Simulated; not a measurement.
# ThS: energy above zero pressure cell and pressure as volume per atom varies

Results calculated with an electronic-structure code, not measured. Plane-wave density functional theory, PAW datasets, Gaussian smearing 0.05 eV: one cell with all forces under 0.002 eV/angstrom; stress (xx yy zz yz xz xy) and pressure positive in compression; spin moments; energy counted from the lowest of this functional's runs near zero pressure.

Cell of the first row (space group Fm-3m, No. 225):
```
ThS
1.0
      0.0000     2.8355     2.8355
      2.8355     0.0000     2.8355
      2.8355     2.8355     0.0000
Th S
1 1
Direct
  0.50000 0.50000 0.50000
  0.00000 0.00000 0.00000
```

Settings of every row: functional RPBE; exact exchange fraction 0; fraction rule fixed; exchange screening 0 Å⁻¹; dispersion none; spin treatment none; moment partition spheres; spin axis none; wave cutoff 420 eV; k mesh 8x8x8; SCF start atoms; lower state search light; symmetry use detected.

Atom first moment, atom hubbard u: 0 on all atoms.

Limits: no spin-orbit coupling, which matters for these elements.

| row | volume per atom (Å³) | energy above zero pressure cell (meV per atom) | pressure (GPa) |
| --- | --- | --- | --- |
| 1 | 22.799 | 14.34 | 5.02 |
| 2 | 22.931 | 10.54 | 4.25 |
| 3 | 23.274 | 3.46 | 2.37 |
| 4 | 23.581 | ? | ? |
| 5 | 23.749 | 0 | 0 |
| 6 | 24.224 | 3.19 | -2.12 |
| 7 | 24.699 | 12.32 | -4.01 |

Question: what energy above zero pressure cell and pressure should row 4 give?

Worked fit of energy above zero pressure cell. Take u = (V_r/V)^(2/3) − 1 with V_r = 23.511 Å³ an atom, which is twice the finite (Eulerian) strain; such expansions in the strain, on which the Birch-Murnaghan equation of state is built, carry the rest volume and the bulk modulus. The shown rows have u = 0.02071, 0.01679, 0.00678, -0.00669, -0.01972, -0.03233. Least squares give energy above zero pressure cell = 0.859 + 255.06 × u + 19024.5 × u² + 5219 × u³ meV per atom; a parabola predicts inner rows, each left out in turn, worse (root mean square 0.034 against 0.012 meV per atom). The rows lie off it by -0.01, 0.01, 0.00, 0.00, 0.00, 0.00. Its lowest point lies at u = -0.0067, or V = 23.75 Å³ an atom, and the curvature there gives the bulk modulus at fixed shape and fractions, B = (4/9)(1 + u)² E″(u)/V = 112 GPa. The withheld row has u = -0.00198, so the fit gives 0.859 + 255.06 × (-0.00198) + 19024.5 × (-0.00198)² + 5219 × (-0.00198)³ = 0.43 meV per atom.

The calculation gave 0.42 meV per atom. The fit lies 0.01 meV per atom (0.07 % of the column's range) above it, one unit of the last digit.

Worked fit of pressure. Take u = (V_r/V)^(2/3) − 1 with V_r = 23.511 Å³ an atom, which is twice the finite (Eulerian) strain; such expansions in the strain, on which the Birch-Murnaghan equation of state is built, carry the rest volume and the bulk modulus. The shown rows have u = 0.02071, 0.01679, 0.00678, -0.00669, -0.01972, -0.03233. Least squares give pressure = 1.154 + 176.06 × u + 505.6 × u² GPa; a straight line predicts inner rows, each left out in turn, worse (root mean square 0.15 against 0.0026 GPa). All shown rows lie on it to the printed digit. The pressure vanishes at u = -0.0067, or V = 23.75 Å³ an atom, and there the bulk modulus at fixed shape and fractions is B = −V dP/dV = (2/3)(1 + u) dP/du = 112 GPa. The withheld row has u = -0.00198, so the fit gives 1.154 + 176.06 × (-0.00198) + 505.6 × (-0.00198)² = 0.81 GPa.

The calculation gave 0.81 GPa. The fit meets it to the printed digit.

Cost: 7 timed runs behind this (RPBE single point; inputs of 2 atoms) took 0.62 to 0.72 s of wall time each (median 0.63 s), on 4 threads of Arm Neoverse V1. Launch command: `dft run input.yaml --threads 4 --pin off --max-ram 6144MiB --backend cpu --events-out ev --progress --plain --runs-dir out`. The hosts were shared, and the program was a development build.
